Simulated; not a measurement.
**Structure optimisation: tungsten, hcp**

These are results of DFT, r2SCAN, plane waves (500 eV) with PAW, scalar-relativistic, not measurements. (PAW data from PBE, frozen cores regenerated.)

k-point mesh 13×13×7, Fermi-Dirac smearing 0.1 eV, no spin polarisation. Cell and atoms relax.

Starting structure:

```cif
data_structure
_symmetry_space_group_name_H-M 'P 1'
_symmetry_Int_Tables_number 1
_cell_length_a 2.8194
_cell_length_b 2.8194
_cell_length_c 4.6041
_cell_angle_alpha 90.000
_cell_angle_beta 90.000
_cell_angle_gamma 120.000
_cell_volume 31.69
loop_
_atom_site_label
_atom_site_type_symbol
_atom_site_fract_x
_atom_site_fract_y
_atom_site_fract_z
_atom_site_occupancy
W1 W 0.33333 0.66667 0.25000 1
W2 W 0.66667 0.33333 0.75000 1
```

Task: What cell does the relaxation end in?

Result: P6_3/mmc with a = 2.757 Å, c = 4.956 Å (c/a = 1.798); 16.31 Å³ per atom against 15.85 at the start (2.9 %).

Task: How much energy does the relaxation gain?

Result: 93.0 meV per atom.

Path of the relaxation (the plane waves are chosen anew near the end, which can shift the energy a little):

```json
{"step": "0", "E − E(final) (meV/atom)": "93.01", "V (Å³/atom)": "15.847", "P (GPa)": "6.36", "max force (eV/Å)": "0.000"}
{"step": "1", "E − E(final) (meV/atom)": "29.69", "V (Å³/atom)": "16.517", "P (GPa)": "-5.09", "max force (eV/Å)": "0.000"}
{"step": "2", "E − E(final) (meV/atom)": "8.78", "V (Å³/atom)": "16.540", "P (GPa)": "-3.14", "max force (eV/Å)": "0.000"}
{"step": "3", "E − E(final) (meV/atom)": "0.93", "V (Å³/atom)": "16.370", "P (GPa)": "-1.32", "max force (eV/Å)": "0.000"}
{"step": "4", "E − E(final) (meV/atom)": "0.45", "V (Å³/atom)": "16.302", "P (GPa)": "0.05", "max force (eV/Å)": "0.000"}
{"step": "5", "E − E(final) (meV/atom)": "0.45", "V (Å³/atom)": "16.304", "P (GPa)": "0.00", "max force (eV/Å)": "0.000"}
{"step": "6", "E − E(final) (meV/atom)": "0.00", "V (Å³/atom)": "16.304", "P (GPa)": "0.02", "max force (eV/Å)": "0.000"}
{"step": "7", "E − E(final) (meV/atom)": "0.00", "V (Å³/atom)": "16.305", "P (GPa)": "0.00", "max force (eV/Å)": "0.000"}
{"step": "8", "E − E(final) (meV/atom)": "0.00", "V (Å³/atom)": "16.305", "P (GPa)": "0.00", "max force (eV/Å)": "0.000"}
```

Time and hardware: the r2SCAN relaxation behind this (2 atoms in its input) needed 66 s (wall time) on one thread of Intel Xeon Platinum 8259CL (Skylake/Cascade Lake). Launch command: `dft run input.yaml --threads 1 --pin off --max-ram 3584MiB --backend cpu --events-out ev --progress --plain --runs-dir out`. The host was shared, and the program was a development build.
